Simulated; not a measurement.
# Sb, dhcp: geometry optimisation

Level of theory: DFT, revPBE, plane waves (420 eV) with PAW, scalar-relativistic. The PAW files were generated under PBE, with cores re-solved for the functional.

k-point mesh 11×11×3, Fermi-Dirac smearing 0.1 eV, no spin polarisation. Cell and atoms relax.

Starting structure:

```
CELL_PARAMETERS angstrom
3.37496 0.00000 0.00000
-1.68748 2.92280 0.00000
0.00000 0.00000 11.02262
ATOMIC_POSITIONS crystal
Sb 0.00000 0.00000 0.00000
Sb 0.00000 0.00000 0.50000
Sb 0.33333 0.66667 0.25000
Sb 0.66667 0.33333 0.75000
```

Problem. The pressure at the start is 1.5 GPa. By how much does the volume change?

Solution. From 27.18 to 27.88 Å³ per atom, 2.6 %. The final cell has a = 3.360 Å, c = 11.408 Å (c/a = 3.395).

Problem. How much energy does the relaxation gain?

Solution. 7.0 meV per atom.

Path of the relaxation (the plane waves are chosen anew near the end, which can shift the energy a little):

| step | E − E(final) (meV/atom) | V (Å³/atom) | P (GPa) | max force (eV/Å) |
| --- | --- | --- | --- | --- |
| 0 | 6.96 | 27.183 | 1.50 | 0.000 |
| 1 | 1.89 | 28.239 | -0.71 | 0.000 |
| 2 | 0.49 | 27.977 | -0.21 | 0.000 |
| 3 | 0.17 | 27.931 | -0.09 | 0.000 |
| 4 | 0.14 | 27.884 | 0.00 | 0.000 |
| 5 | 0.00 | 27.884 | -0.01 | 0.000 |

Timing: the revPBE relaxation behind this (4 atoms in its input) needed 13 s (wall time) on 2 threads (processor not recorded). The program was a development build.
